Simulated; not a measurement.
## Zr, bcc: geometry optimisation

All numbers below come from DFT, PBE, plane waves (420 eV) with PAW, scalar-relativistic.

k-point mesh 12×12×12, Fermi-Dirac smearing 0.1 eV, no spin polarisation. Cell and atoms relax.

Starting structure:

```xyz
1
Lattice="-1.7988 1.7988 1.7988 1.7988 -1.7988 1.7988 1.7988 1.7988 -1.7988" Properties=species:S:1:pos:R:3 pbc="T T T"
Zr    0.0000    0.0000    0.0000
```

Question: The pressure at the start is -1.3 GPa. By how much does the volume change?

Answer: From 23.28 to 22.92 Å³ per atom, -1.5 %. The final cell has a = 3.579 Å.

Question: How much energy does the relaxation gain?

Answer: 1.5 meV per atom.

The PBE relaxation behind this took 6.4 s of wall time on one thread of Intel Xeon Platinum 8259CL (Skylake/Cascade Lake). The host was shared, so the time is rough. The program was a development build.
